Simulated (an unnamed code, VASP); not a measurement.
MoSe2 in VASP and in the unnamed code

```xyz
3
Lattice="0.0000 3.1517 3.1517 3.1517 0.0000 3.1517 3.1517 3.1517 0.0000" Properties=species:S:1:pos:R:3 pbc="T T T"
Mo    0.0000    0.0000    0.0000
Se    1.5759    1.5759    1.5759
Se    4.7276    4.7276    4.7276
```

Measurements of this composition are mostly on another form, of space group No. 194.

Alike in both runs: task single point; functional HSE(alpha, omega); k mesh 4 × 4 × 4; occupations fermi-dirac, width 0.05 eV; no spin polarisation.

|  | VASP | unnamed code |
| --- | --- | --- |
| version | VASP 6.6.1 | unnamed code |
| potentials or method | VASP PAW PBE potentials, release 64 (Mo_sv, Se) | unnamed-code PAW |
| plane-wave cutoff (eV) | 520 | 420 |
| valence electrons in the cell | 26 | 46 |

|  | VASP | unnamed code | unnamed code less VASP |
| --- | --- | --- | --- |
| gap on the k mesh at the Fermi level (eV) | none | none | - |
| pressure (GPa) | -7.0 | -7.0 | -0.02 |

A gap of «none» marks a metal or a gap that the smearing closes. The two sets of potentials don't hold the same shells in valence.

Caveats: the k mesh is coarse (spacing up to 0.43 Å⁻¹), so the values aren't converged, least of all with exact exchange; the PAW data sets were made with another functional, which shifts forces and pressure a little (VASP); the PAW data sets come from PBE, with cores solved anew for the run's functional, which leaves a small shift of forces and pressure (unnamed code); the thresholds are loose for stress (unnamed code).

Run times:

|  | VASP | unnamed code |
| --- | --- | --- |
| wall time | not given | 28 s |
| run on | 1 core | 1 thread |
| processor | Intel Xeon Platinum 8488C (Sapphire Rapids) | Intel Xeon at 2.3 GHz |
| launch command | `mpirun -np 1 vasp_std > vasp.out` | `dft run input.yaml --threads 1 --pin off --max-ram 3584MiB --backend cpu --events-out ev --progress --plain --runs-dir out` |

Each run was timed once on a host shared with other jobs, which can slow it. A run may also have computed things that aren't shown. The unnamed code was a development build. These times show the scale of the cost.
